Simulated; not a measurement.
Rb$_{2}$PdI$_{2}$Cl$_{4}$ in the program, single run

Launch command:

```bash
dft run input.yaml --threads 1 --pin off --max-ram 2560MiB --backend cpu --events-out ev --progress --plain --runs-dir out
```

input.yaml:

```yaml
crystal:
  lattice:
    - [-4.129586, 4.129586, 4.430593]
    - [4.129586, -4.129586, 4.430593]
    - [4.129586, 4.129586, -4.430593]
  atoms:
    - { symbol: Cl, position: [0.2043, 0.2043, 0.4086] }
    - { symbol: Cl, position: [0.2043, 0.7957, 0.0] }
    - { symbol: Cl, position: [0.7957, 0.7957, 0.5914] }
    - { symbol: Cl, position: [0.7957, 0.2043, 0.0] }
    - { symbol: Rb, position: [0.25, 0.75, 0.5] }
    - { symbol: Rb, position: [0.75, 0.25, 0.5] }
    - { symbol: I, position: [0.3473, 0.3473, 0.0] }
    - { symbol: I, position: [0.6527, 0.6527, 0.0] }
    - { symbol: Pd, position: [0.0, 0.0, 0.0] }
  symmetry: { tolerance: 0.0003 }
kpoints:
  mp_grids: { grid: [3, 3, 3], shift: [0, 0, 0] }
magnetization:
  spin_polarized: false
scf:
  occupations: { method: fermi_dirac, width: 0.042 }
  max_iter: 80
hamiltonian:
  pseudopotentials: { kind: paw }
  xc: pbe
basis:
  ecutwfc: 420
output:
  forces: true
  stress: true
  eigenvalues: true
```

Origin of the cell: a known structure type with other elements, at an estimated volume, so it need not be a known compound.

Output:

```
Error: YAML parse error: error: line 18 column 3: unknown field `mp_grids`, expected one of mp_grid, list, band_path, initial_grid, further_shifts
  --> <input>:18:3
   |
16 |   symmetry: { tolerance: 0.0003 }
17 | kpoints:
18 |   mp_grids: { grid: [3, 3, 3], shift: [0, 0, 0] }
   |   ^ unknown field `mp_grids`, expected one of mp_grid, list, band_path, initial_grid, further_shifts
19 | magnetization:
20 |   spin_polarized: false
   |
```

**Question.** Why did it fail?

**Answer.** It holds a misspelt key: `kpoints.mp_grid` typed as mp_grids. The input was rejected before any iteration.

The run behind this (9 atoms in its input) lasted 0.01 s of wall time on one thread of Intel Xeon Platinum 8488C (Sapphire Rapids). The host was shared, and the program was a development build.
